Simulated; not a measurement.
# armchair graphene nanoribbon (N = 5, H edges): bands by functional and under strain, part 2 of 3

What gap, if any, does the armchair graphene nanoribbon (N = 5, H edges) have, and how does it change with the functional and under strain?

DFT PBE, plane waves, PAW; relaxation of a wire's period (the session's first sound run).

So far. Step 2 (The relaxed wire): The cell's length comes to 4.312 Å with spin left out.

## 3. The perfect wire

This step: DFT PBE, plane waves, PAW; channels and complex bands of a perfect wire.

At the relaxed period the Bloch states of the perfect wire are found at each energy: those that move forward count the open channels, and those that decay describe how a disturbance dies away inside the wire itself. An energy step of 0.035 eV is under the 0.039 eV that the program asks for its thermal average at 300 K.

The input, input.yaml:

```yaml
crystal:
  lattice:
    - [13.772, 0.0, 0.0]
    - [0.0, 7.0, 0.0]
    - [0.0, 0.0, 4.3124685685]
  atoms:
    - { symbol: C, position: [0.32299569, 0.5, 0.007723671] }
    - { symbol: C, position: [0.500011569, 0.5, 0.999749517] }
    - { symbol: C, position: [0.677027448, 0.5, 0.007723671] }
    - { symbol: C, position: [0.32299569, 0.5, 0.325609662] }
    - { symbol: C, position: [0.500011569, 0.5, 0.333583816] }
    - { symbol: C, position: [0.677027448, 0.5, 0.325609662] }
    - { symbol: H, position: [0.253305354, 0.5, 0.44440006] }
    - { symbol: H, position: [0.746717784, 0.5, 0.44440006] }
    - { symbol: C, position: [0.410350941, 0.5, 0.500138031] }
    - { symbol: C, position: [0.589672197, 0.5, 0.500138031] }
    - { symbol: C, position: [0.410350941, 0.5, 0.833195303] }
    - { symbol: C, position: [0.589672197, 0.5, 0.833195303] }
    - { symbol: H, position: [0.253305354, 0.5, 0.888933273] }
    - { symbol: H, position: [0.746717784, 0.5, 0.888933273] }
kpoints:
  mp_grid: { grid: [1, 1, 19] }
  band_path: { path: ["Γ", Z], npoints: 50 }
scf:
  occupations: { method: fermi_dirac, width: 0.05 }
hamiltonian:
  xc: pbe
output:
  transmission:
    e_range: [-2, 2]
    de: 0.035
    kmesh: [1, 1]
    reduced_basis: true
    leads: [[0, 0]]
  dos: { e_range: [-5, 4] }
  write_potential: true
  write_density: true
  volumetric_format: npy
  elf: true
```

The run is started by

```sh
$ dft run input.yaml --threads 8 --pin off --max-ram 16384MiB --backend cpu --events-out ev --progress --plain --runs-dir out
```

Numbers of over 12 decimals in the logs are rounded to 6 here.

Log:

```text
[...]
Crystal: 14 atoms, lattice volume = 415.739 Å³
Basis set: ecut = 420 eV, 8175 PW (Γ)
Bands: 36, of which v1, the nominal top of the filled ones, is band 22 counted from 1 (21 counted from 0)
Symmetry: 8 space group operations
[...]
k-points: 10 of 19
[...]
SCF iter   1: F=—  HF=-2572.598520 eV  |F-HF|=—  |Δ(HF+E_count)|=         —  Δρ=2.48e-3  dr2=8.34e-2  ethr=1.77e-3  ⟨swp⟩=7.9  Hψ=2021  notcnv=0  defer=26
[...]
SCF iter   7: F=-2572.579672 eV  HF=-2572.579672 eV  |F-HF|=3.14e-8  |Δ(HF+E_count)|=   6.86e-8  Δρ=3.81e-6  dr2=3.20e-8  ethr=2.27e-10  ⟨swp⟩=17.2  Hψ=2491  notcnv=0
SCF 1 converged in 7 iterations: F = -2572.579672 eV  dr2 = 3.20e-8
[...]
NSCF: frozen V_eff on 51 k-points
transmission: 6 of 36 steps passed
transmission: 12 of 36 steps passed
[...]
transmission: 36 of 36 steps passed
WARN: The output density's exchange-correlation potential varies sharply where the density is thin. Do not read a vacuum level from v_tot or v_xc, or from such a field of the output density. On a cell that repeats whose density bears no net charge and no dipole along the vacuum's axis use v_es (v_loc + v_h of the components); under efield.dipole_correction with no amplitude use v_es + v_field, which holds any externa [...]
Second SCF, for the conductance: iteration 1, dr2 5.155e-7 eV
Second SCF, for the conductance: iteration 2, dr2 6.866e-8 eV
Second SCF, for the conductance: iteration 3, dr2 7.766e-9 eV
transmission: 6 of 36 steps passed
transmission: 12 of 36 steps passed
[...]
transmission: 36 of 36 steps passed
SCF converged after 7 iterations
Free energy (F): -2572.579672 eV
[...]
Internal energy: -2572.578765 eV  (E = F + TS)
E sigma→0 (E₀):  -2572.579218 eV
Entropy (-TS):   -0.000907 eV (-0.065 meV/atom)
Fermi energy:    -1.355731 eV
[...]
--- Band table (eV; the first three rows and the last of 10) ---
  k-point 0: bands = [... 18 lower, -4.7278, -4.1586, -3.0350, -1.5601, -1.1513, 0.0508, 1.3191, 1.7404, ... 10 higher]
  k-point 1: bands = [... 18 lower, -4.7639, -4.1514, -3.1493, -1.8185, -0.9007, 0.1821, 1.3402, 1.7043, ... 10 higher]
  k-point 2: bands = [... 18 lower, -4.8692, -4.1315, -3.4434, -2.2151, -0.5268, 0.5277, 1.4036, 1.6022, ... 10 higher]
  k-point 9: bands = [... 18 lower, -6.3755, -5.3154, -4.8334, -3.8091, 0.5684, 2.0423, 2.5267, 3.0187, ... 10 higher]
--- Transmission ---
  basis      : 837 plane waves across, 6 finite elements along
  points     : 1, standing for a mesh of 1 x 1
  filling    : by a second SCF (3 iterations) under fermi_dirac of width 0.025852 eV on a mesh of 1 x 1 x 60, whose Fermi level is -1.355602 eV
  energies   : 115 from -2.000000 to 1.990000 eV about the Fermi level, 0.035000 eV apart; the leads are filled to 0.000000 eV, and channels, transmission and decay are at -0.005000 eV
  crystal 0  : C10H4, at the sites [0, 0], period 4.3125 Å: whole cells are its period
    offset         : up to 0.0000 Å between an atom of the period and one for which it stands
    filled         : 0.8 meV over the level at which it is neutral
    channels       : 0.000000e0 a spin
    conductance    : 5.9304e10 S/m² at 300 K; may be off by some 0.4 % by where its bands' edges are placed, 0.0 % from the distance to neutral
    slowest decay  : 0.0381 /Å at (0.0000, 0.0000)
```

Run time: 3.5 min. Hardware: 8 threads of Intel Xeon at 2.10GHz (Emerald Rapids), shared host; peak memory 1.9 GiB; 16 min of CPU time.

In the SCF lines HF is the Harris–Foulkes energy and dr2 the Hartree energy of the density residual, in eV; the loop may stop once dr2 is under the threshold and the program's other checks hold. Hψ counts applications of the Hamiltonian.

This step gave:

* channels at the energy nearest the Fermi level, one spin: 0
* conductance of the lead as this run defines it: 7.38e-4 G₀
* slowest decay in the lead at the energy nearest the Fermi level: 0.0381 Å⁻¹
* band gap: 0.4088 eV

Table of open channels of the lead, one spin by energy, zero at the Fermi level:

energy (eV), open channels of the lead, one spin and a bar:
```
    -2.00       2.00 ####################
    -1.90       2.00 ####################
    -1.79       2.00 ####################
    -1.69       2.00 ####################
    -1.58       1.00 ##########
    -1.48       1.00 ##########
    -1.37       1.00 ##########
    -1.23       1.00 ##########
    -1.12       1.00 ##########
    -1.02       1.00 ##########
    -0.92       1.00 ##########
    -0.81       1.00 ##########
    -0.70       1.00 ##########
    -0.60       1.00 ##########
    -0.49       1.00 ##########
    -0.39       1.00 ##########
    -0.28       1.00 ##########
    -0.18       0.00 
    -0.07       0.00 
    -0.01       0.00 
     0.07       0.00 
     0.17       0.00 
     0.28       1.00 ##########
     0.38       1.00 ##########
     0.48       1.00 ##########
     0.59       1.00 ##########
     0.69       1.00 ##########
     0.80       1.00 ##########
     0.91       1.00 ##########
     1.01       1.00 ##########
     1.11       1.00 ##########
     1.22       1.00 ##########
     1.36       1.00 ##########
     1.47       2.00 ####################
     1.57       2.00 ####################
     1.68       2.00 ####################
     1.78       2.00 ####################
     1.89       2.00 ####################
     1.99       3.00 ##############################
```

The slowest values at each energy, most degenerate partners merged, listed up to 1.5 1/Å. Im kz of the slowest decaying states against energy, zero at the Fermi level:

```csv
energy (eV),decay 1 (Å⁻¹),decay 2 (Å⁻¹),decay 3 (Å⁻¹),decay 4 (Å⁻¹)
-2.0000,0.398,0.407,0.437,0.520
-1.7550,0.431,0.451,0.451,0.528
-1.5100,0.0884,0.451,0.464,0.482
-1.2650,0.131,0.468,0.475,0.501
-0.9850,0.159,0.484,0.486,0.511
-0.7400,0.174,0.494,0.496,0.513
-0.4950,0.183,0.501,0.505,0.510
-0.2500,0.187,0.501,0.507,0.513
-0.0050,0.0381,0.186,0.488,0.511
0.2400,0.180,0.471,0.515,0.523
0.4850,0.169,0.448,0.517,0.525
0.7650,0.149,0.415,0.518,0.526
1.0100,0.123,0.379,0.518,0.525
1.2550,0.0788,0.333,0.517,0.522
1.5000,0.272,0.516,0.517,0.550
1.7450,0.180,0.509,0.515,0.527
```

Electronic bands along the path, in eV, zero at the Fermi level:

| point | band 19 | band 20 | band 21 | band 22 | band 23 | band 24 | band 25 | band 26 |
| --- | --- | --- | --- | --- | --- | --- | --- | --- |
| Γ | -3.37 | -2.80 | -1.68 | -0.20 | 0.20 | 1.41 | 2.67 | 3.10 |
| halfway | -4.07 | -3.29 | -2.62 | -1.99 | 1.86 | 2.47 | 3.15 | 3.34 |
| Z | -5.14 | -3.91 | -3.54 | -2.45 | 1.92 | 3.49 | 3.79 | 4.50 |

Electrostatic potential energy in the ca plane at fractional y = 0.500, with atoms of C and H within 0.2 Å of it. With pseudopotentials it is smooth inside the atoms' cores, unlike the true potential.

Ten even steps from '_' (-73 eV) to '@' (2 eV), each cell a mean:
```
@@@@@@@@@@@@@@@@@@@@@@@@@@@@
@@@@@@@@@@@@@@@@@@@@@@@@@@@@
@@@@@@@@@@@@@@@@@@@@@@@@@@@@
@@@@@@@@@@@@@@@@@@@@@@@@@@@@
@@@@@@@@@@@@@@@@@@@@@@@@@@@@
@@@@@@@@@@##++##@@@@@@%%++**
**##%%##**++++%%@@@@@@%%**++
__::**--____==%%@@@@@@@@**..
++**%%##++++****##%%%%##**++
%%@@@@@@%%++..__::**==____==
##%%@@%%##**====**%%**====**
__--##==....==%%@@@@@@%%**::
--++##**----++##%%@@@@%%**==
%%@@@@@@%%**::..==##++::::++
%%%%@@@@%%**--..==##++::::++
::==##++::::++%%@@@@@@%%**--
..--**==..::++%%@@@@@@@@**::
%%%%@@@@%%**==##@@@@@@%%==++
@@@@@@@@@@%%##%%@@@@@@@@##%%
@@@@@@@@@@@@@@@@@@@@@@@@@@@@
@@@@@@@@@@@@@@@@@@@@@@@@@@@@
@@@@@@@@@@@@@@@@@@@@@@@@@@@@
@@@@@@@@@@@@@@@@@@@@@@@@@@@@
@@@@@@@@@@@@@@@@@@@@@@@@@@@@
```
Columns run along c (4.3 Å; values clipped at the 3rd and 97th percentile), rows up along a (13.8 Å). Atoms in or near the plane, at fractional coordinates: C at (0.01, 0.32), C at (0.00, 0.50), C at (0.01, 0.68), C at (0.33, 0.32), C at (0.33, 0.50), C at (0.33, 0.68), H at (0.44, 0.25), H at (0.44, 0.75), C at (0.50, 0.41), C at (0.50, 0.59), C at (0.83, 0.41), C at (0.83, 0.59), H at (0.89, 0.25), H at (0.89, 0.75).

ELF in the ca plane at fractional y = 0.500, with atoms of C and H within 0.2 Å of it. It is the smooth field of the valence electrons, not physical close to the nuclei.

Ten even steps from '0' (0.00 × 1e-1) to '9' (9.97 × 1e-1), each cell a mean:
```
00000000000000
00000000000000
00000000000000
10000342000133
61004898301699
83027999604999
75556999503899
15871365201464
65655887444688
52014641597236
64335885566578
25873365211464
45764686323577
62125753586347
63125763586357
45763686323576
35863576301576
85347999604999
83016999503999
40002786201588
00000121000011
00000000000000
00000000000000
00000000000000
```
Columns run along c (4.3 Å), rows up along a (13.8 Å). Atoms in or near the plane, at fractional coordinates: C at (0.01, 0.32), C at (0.00, 0.50), C at (0.01, 0.68), C at (0.33, 0.32), C at (0.33, 0.50), C at (0.33, 0.68), H at (0.44, 0.25), H at (0.44, 0.75), C at (0.50, 0.41), C at (0.50, 0.59), C at (0.83, 0.41), C at (0.83, 0.59), H at (0.89, 0.25), H at (0.89, 0.75).

Valence density in the ca plane at fractional y = 0.500, with atoms of C and H within 0.2 Å of it. It is the smooth field of the valence electrons, not physical close to the nuclei.

Ten even steps from '0' (0.0 e/Å³) to '9' (2.0 e/Å³), each cell a mean:
```
00000000000000
00000000000000
00000000000000
00000000000000
00000000000000
10001352000144
64345883100279
99999973100259
75456996323589
31113699988997
53224797545798
98788983111369
86567984212479
42113798777898
42123798767898
87778984212379
88888973100259
42224784100278
10000121000122
00000000000000
00000000000000
00000000000000
00000000000000
00000000000000
```
Columns run along c (4.3 Å), rows up along a (13.8 Å). Atoms in or near the plane, at fractional coordinates: C at (0.01, 0.32), C at (0.00, 0.50), C at (0.01, 0.68), C at (0.33, 0.32), C at (0.33, 0.50), C at (0.33, 0.68), H at (0.44, 0.25), H at (0.44, 0.75), C at (0.50, 0.41), C at (0.50, 0.59), C at (0.83, 0.41), C at (0.83, 0.59), H at (0.89, 0.25), H at (0.89, 0.75).

By hand: the program gives 5.9304 × 10^10 S/m² over the cell's cross-section of 96.40 Å² = 9.640 × 10^-19 m², so one cell conducts 5.717 × 10^-8 S. Divided by G0 = 2e²/h = 7.748 × 10^-5 S this is 7.4e-4 G0, a resistance of 17491 kΩ.

At the computed energy nearest the Fermi level there are 0 channels a spin, and the thermal average gives 7.4e-4 G₀; the gap is 0.41 eV.

## 4. Levels at the same atoms, level LDA, cutoff 420 eV

This step: DFT LDA, plane waves, PAW; bands of a perfect wire at the PBE geometry.

The atoms stay at the PBE geometry and the functional changes. At fixed atoms LDA and the gradient-corrected functionals usually give like bands; this run checks that. Against the first PBE run of this kind, the mesh along the wire has 14 points against 19.

Edit input.yaml of step 3 so:

```diff
@@ -21,3 +21,3 @@
 kpoints:
-  mp_grid: { grid: [1, 1, 19] }
+  mp_grid: { grid: [1, 1, 14] }
   band_path: { path: ["Γ", Z], npoints: 50 }
@@ -26,14 +26,2 @@
 hamiltonian:
-  xc: pbe
-output:
-  transmission:
-    e_range: [-2, 2]
-    de: 0.035
-    kmesh: [1, 1]
-    reduced_basis: true
-    leads: [[0, 0]]
-  dos: { e_range: [-5, 4] }
-  write_potential: true
-  write_density: true
-  volumetric_format: npy
-  elf: true
+  xc: lda
```

Log:

```text
[...]
Crystal: 14 atoms, lattice volume = 415.739 Å³
Basis set: ecut = 420 eV, 8175 PW (Γ)
Bands: 36, of which v1, the nominal top of the filled ones, is band 22 counted from 1 (21 counted from 0)
Symmetry: 8 space group operations
[...]
k-points: 8 of 14
[...]
SCF iter   1: F=—  HF=-2491.082875 eV  |F-HF|=—  |Δ(HF+E_count)|=         —  Δρ=4.48e-3  dr2=1.23e-1  ethr=1.77e-3  ⟨swp⟩=7.5  Hψ=1577  notcnv=0  defer=26
[...]
SCF iter   7: F=-2491.055273 eV  HF=-2491.055273 eV  |F-HF|=3.45e-8  |Δ(HF+E_count)|=   6.59e-7  Δρ=3.51e-6  dr2=4.27e-8  ethr=2.27e-10  ⟨swp⟩=16.6  Hψ=2005  notcnv=0
SCF 1 converged in 7 iterations: F = -2491.055273 eV  dr2 = 4.27e-8
[...]
SCF converged after 7 iterations
Free energy (F): -2491.055273 eV
[...]
Internal energy: -2491.054078 eV  (E = F + TS)
E sigma→0 (E₀):  -2491.054676 eV
Entropy (-TS):   -0.001195 eV (-0.085 meV/atom)
Fermi energy:    -1.599764 eV
[...]
--- Band table (eV; the first three rows and the last of 8) ---
  k-point 0: bands = [... 18 lower, -4.8787, -4.4054, -3.2712, -1.8046, -1.3949, -0.2170, 1.3006, 1.4815, ... 10 higher]
  k-point 1: bands = [... 18 lower, -4.9460, -4.3918, -3.4769, -2.1981, -1.0173, 0.0199, 1.3392, 1.4135, ... 10 higher]
  k-point 2: bands = [... 18 lower, -5.1368, -4.3602, -3.9549, -2.7496, -0.5097, 0.5944, 1.2308, 1.4558, ... 10 higher]
  k-point 7: bands = [... 18 lower, -6.6695, -5.5077, -5.1402, -4.0412, 0.2640, 1.8590, 2.1437, 3.0999, ... 10 higher]
```

Elapsed: 7.5 s, on 8 threads; peak memory 1 GiB.

This step gave:

```yaml
energy_at_zero_smearing: -2491.0547 eV
band_gap: 0.4097 eV
```

The electronic bands at the labelled points (eV, zero at the Fermi level):

```csv
point,band 19,band 20,band 21,band 22,band 23,band 24,band 25,band 26
Γ,-3.28,-2.81,-1.67,-0.20,0.20,1.38,2.90,3.08
halfway,-3.99,-3.29,-2.62,-1.98,1.84,2.44,3.32,3.38
Z,-5.07,-3.91,-3.54,-2.44,1.86,3.46,3.74,4.70
```

The gap is 0.410 eV, against 0.409 eV under PBE at the relaxed period.

## 5. Levels at the same atoms, level RPBE, cutoff 420 eV

This step: DFT RPBE, plane waves, PAW; bands of a perfect wire at the PBE geometry.

The atoms stay at the PBE geometry and the functional changes. At fixed atoms LDA and the gradient-corrected functionals usually give like bands; this run checks that. Against the first PBE run of this kind, the mesh along the wire has 14 points against 19.

Edit input.yaml of step 4 so:

```diff
@@ -26,2 +26,2 @@
 hamiltonian:
-  xc: lda
+  xc: rpbe
```

Log:

```text
[...]
Crystal: 14 atoms, lattice volume = 415.739 Å³
Basis set: ecut = 420 eV, 8175 PW (Γ)
Bands: 36, of which v1, the nominal top of the filled ones, is band 22 counted from 1 (21 counted from 0)
Symmetry: 8 space group operations
[...]
k-points: 8 of 14
[...]
--- Band table (eV; the first three rows and the last of 8) ---
  k-point 0: bands = [... 18 lower, -4.6570, -4.0645, -2.9458, -1.4665, -1.0578, 0.1569, 1.2461, 1.8434, ... 10 higher]
  k-point 1: bands = [... 18 lower, -4.7229, -4.0516, -3.1480, -1.8639, -0.6742, 0.3907, 1.2850, 1.7784, ... 10 higher]
  k-point 2: bands = [... 18 lower, -4.9101, -4.0221, -3.6198, -2.4172, -0.1583, 0.9610, 1.4023, 1.6038, ... 10 higher]
  k-point 7: bands = [... 18 lower, -6.4010, -5.1698, -4.7992, -3.7179, 0.6792, 2.2473, 2.5389, 3.0874, ... 10 higher]
[key lines of the parts left out:]
SCF converged after 7 iterations
Free energy (F): -2586.352387 eV
Fermi energy:    -1.262125 eV
```

The job ended after 9.3 s (8 threads; peak memory 1 GiB; 40 s of CPU time).

The gap is 0.409 eV, against 0.409 eV under PBE at the relaxed period.

## 6. Another level of theory, level r2SCAN, cutoff 500 eV

This step: DFT r2SCAN, plane waves, PAW; bands of a perfect wire at the PBE geometry.

The atoms stay at the PBE geometry and the functional changes. r2SCAN also reads the kinetic-energy density; it often gives larger moments and wider gaps than PBE, at a higher cost. Against the first PBE run of this kind, the cutoff is 500 eV against 420 and the mesh along the wire has 14 points against 19.

Edit input.yaml of step 5 so:

```diff
@@ -26,2 +26,2 @@
 hamiltonian:
-  xc: rpbe
+  xc: r2scan
```

Log:

```text
[...]
Crystal: 14 atoms, lattice volume = 415.739 Å³
Basis set: ecut = 500 eV, 10517 PW (Γ), exchange–correlation on 432×216×128 points (64 copies of the dense FFT grid, shifted against one another)
Bands: 36, of which v1, the nominal top of the filled ones, is band 22 counted from 1 (21 counted from 0)
Symmetry: 8 space group operations
[...]
k-points: 8 of 14
[...]
--- Band table (eV; the first three rows and the last of 8) ---
  k-point 0: bands = [... 18 lower, -4.9929, -4.3517, -3.1548, -1.5830, -1.1481, 0.1404, 1.8156, 1.9386, ... 10 higher]
  k-point 1: bands = [... 18 lower, -5.0620, -4.3383, -3.3699, -2.0076, -0.7376, 0.3907, 1.8552, 1.8696, ... 10 higher]
  k-point 2: bands = [... 18 lower, -5.2580, -4.3077, -3.8709, -2.5973, -0.1853, 1.0016, 1.6843, 1.9744, ... 10 higher]
  k-point 7: bands = [... 18 lower, -6.8170, -5.5279, -5.1217, -3.9863, 0.6962, 2.3755, 2.7083, 3.6883, ... 10 higher]
[key lines of the parts left out:]
SCF converged after 8 iterations
Free energy (F): -2579.831161 eV
Fermi energy:    -1.365570 eV
```

The job ended after 24 s (8 threads; peak memory 1.8 GiB; 2 min of CPU time).

The gap is 0.435 eV, against 0.409 eV under PBE at the relaxed period.

## 7. Levels at the same atoms, level HSE06, cutoff 420 eV

This step: DFT HSE06, plane waves, PAW; levels of a perfect wire at the PBE geometry.

The atoms stay at the PBE geometry and the functional changes. HSE06 mixes in a quarter of short-range exact exchange, which removes part of the self-interaction that closes gaps; it is dear, so the mesh is thinner and no path is run. Against the first PBE run of this kind, the mesh along the wire has 10 points against 19.

Edit input.yaml of step 6 so:

```diff
@@ -21,4 +21,3 @@
 kpoints:
-  mp_grid: { grid: [1, 1, 14] }
-  band_path: { path: ["Γ", Z], npoints: 50 }
+  mp_grid: { grid: [1, 1, 10] }
 scf:
@@ -26,2 +25,2 @@
 hamiltonian:
-  xc: r2scan
+  xc: hse06
```

Log:

```text
exact exchange: scf.exx.singularity resolves to wigner_seitz, which cuts the screened interaction at the faces of the exchange supercell's Wigner-Seitz cell, so that each pair interacts once, at the shortest of its separations (the periodic images that this leaves out come, for a point-like exchange hole, to about 0.041 eV on a filled level). The cut falls within the interaction's reach, and what an exchange supercel [...]
[...]
Crystal: 14 atoms, lattice volume = 415.739 Å³
[...]
--- Band table (eV; the first three rows and the last of 6) ---
  k-point 0: bands = [... 18 lower, -5.7543, -4.7890, -3.4288, -1.6805, -1.0603, 0.3503]
  k-point 1: bands = [... 18 lower, -5.8895, -4.7644, -3.8572, -2.3895, -0.3875, 0.8469]
  k-point 2: bands = [... 18 lower, -6.2565, -4.8634, -4.5852, -3.3307, 0.4631, 1.7840]
  k-point 5: bands = [... 18 lower, -7.4304, -6.0844, -5.5907, -4.4160, 1.0042, 2.7073]
  guard bands above this table: 12 of the run's 36 bands. The solve was not asked for them (output.publish_guard_bands: true or output.eigenvalues: true publishes all)
[key lines of the parts left out:]
Free energy (F): -2572.627814 eV
Fermi energy:    -1.370408 eV
```

It took 75 s on 8 threads; peak memory 4.4 GiB; 6.4 min of CPU time.

The gap is 0.620 eV, against 0.409 eV under PBE at the relaxed period.

[end of part 2 of 3]

[Logs are printed without paths, hosts, clocks, repeated set-up lines and the standing remarks that a program may print on its own settings, such as how far it seeks lower states.]

[Hosts, paths, dates, database ids (printed as entryN), source tags and the programs' standing remarks are cut or masked in the printed files.]
